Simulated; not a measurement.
Structure search for Hf3Si2

Level of theory: DFT PBE, scalar-relativistic, plane waves, PAW. Settings: cutoff 420 eV, Γ-centred meshes spaced at most about 0.3 Å⁻¹, and about 0.25 Å⁻¹ or finer for metals (2π included), Gaussian smearing. No spin polarisation.

Energies over the elements count from the elements' standard structures at the same level, with no fitted energy shifts.

Temperature and zero-point effects are left out. Only the structures computed here compete, so a lower one can exist. Spin–orbit coupling, which can matter for Hf, is left out.

Invented guesses and database cells were relaxed alike, and ends that match in structure were merged. ΔE counts from the first row. Coordination counts Si atoms around Hf (those within 1.25 times the shortest such distance or 1.15 times the sum of covalent radii, 1.27 where that leaves under three; a plus sign parts nearer from farther groups; the shortest distance is added where it exceeds 1.18 times the sum of covalent radii; a slash parts the counts of unlike sites). The ends were matched against large subsets of the Crystallography Open Database and the Materials Project, so a missing match doesn't prove that a structure is unreported.

```tsv
#	reached from	type and space group	atoms	Å³/atom	coordination	ΔE (meV/atom)	gap on mesh (eV)	in databases
1	a Materials Project cell	P4/mbm (No. 127)	10	18.1	Hf 4/6	0	0.00	Materials Project
2	a cell proposed by chemical analogy	Immm (No. 71)	5	18.4	Hf 4/6	191	0.00	no match
3	Er3Ru2 type (P6_3/m)	P6_3/m (No. 176)	10	19.2	Hf 5	376	0.00	no match
4	A-type sesquioxide type (P-3m1)	P-3m1 (No. 164)	5	20.2	Hf 3+1/6	417	0.00	no match
5	Al3Pd2 type (P-3m1)	P-3m1 (No. 164)	5	20.2	Hf 5/6	455	0.00	no match
6	random cell	P-6m2 (No. 187)	5	20.8	Hf 3+2/6	729	0.00	no match
7	random cell	Pm-3m (No. 221)	5	22.4	Hf 2+4	1182	0.00	no match
8	random cell	P6/mmm (No. 191)	5	21.3	Hf 2/6	1279	0.00	no match
9	random cell	P4mm (No. 99)	5	22.0	Hf 1/4	1326	0.00	no match
10	random cell	P6/mmm (No. 191)	5	25.0	Hf 4	1477	0.00	no match
11	Zr3Cd2 type (Pmmm), changed on relaxing	P4/mmm (No. 123)	5	26.2	Hf 2+4/4+8 from 3.8 Å	2017	0.00	no match
```

The lowest: Space group P4/mbm (No. 127), tetragonal, a = 7.035 Å, c = 3.666 Å. Hf on a site of symmetry 4/m is surrounded by 4 Si at 2.79 Å, 8 Hf at 3.18 Å and 2 Hf at 3.67 Å; around Hf on a site of symmetry m2m lie 6 Si at 2.73–2.80 Å and 4 Hf at 3.18 Å; around Si lie 1 Si at 2.47 Å and 8 Hf at 2.73–2.80 Å. Its energy over the elements is −0.80 eV/atom. It lies below the elements, which doesn't yet make it stable against other compounds or structures. Materials Project cells can be hypothetical, and an observed structure of this formula, if there is one, may be missing.

```
CELL_PARAMETERS angstrom
7.03487 0.00000 0.00000
0.00000 7.03487 0.00000
0.00000 0.00000 3.66557
ATOMIC_POSITIONS crystal
Hf 0.00000 0.00000 0.00000
Hf 0.50000 0.50000 0.00000
Hf 0.82667 0.32667 0.50000
Hf 0.67333 0.82667 0.50000
Hf 0.32667 0.17333 0.50000
Hf 0.17333 0.67333 0.50000
Si 0.62393 0.12393 0.00000
Si 0.87607 0.62393 0.00000
Si 0.12393 0.37607 0.00000
Si 0.37607 0.87607 0.00000
```

The second: Space group Immm (No. 71), orthorhombic, a = 3.967 Å, b = 5.793 Å, c = 8.021 Å. Hf on a site of symmetry mmm has 4 Si at 2.62 Å, 4 Hf at 3.08 Å and 4 Hf at 3.33 Å; Hf on a site of symmetry mm2 has 6 Si at 2.84–2.92 Å, 2 Hf at 3.08 Å, 3 Hf at 3.30–3.33 Å and 4 Hf at 3.58 Å; Si is surrounded by 1 Si at 2.37 Å, 2 Hf at 2.62 Å and 6 Hf at 2.84–2.92 Å. Counting Si atoms around Hf, the first and the second both have Hf 4/6. The first and the second both hold Si–Si pairs. Cells relaxed within their symmetry can be saddle points. Some types were kept out of the candidates beforehand, so the set may lack a known form.
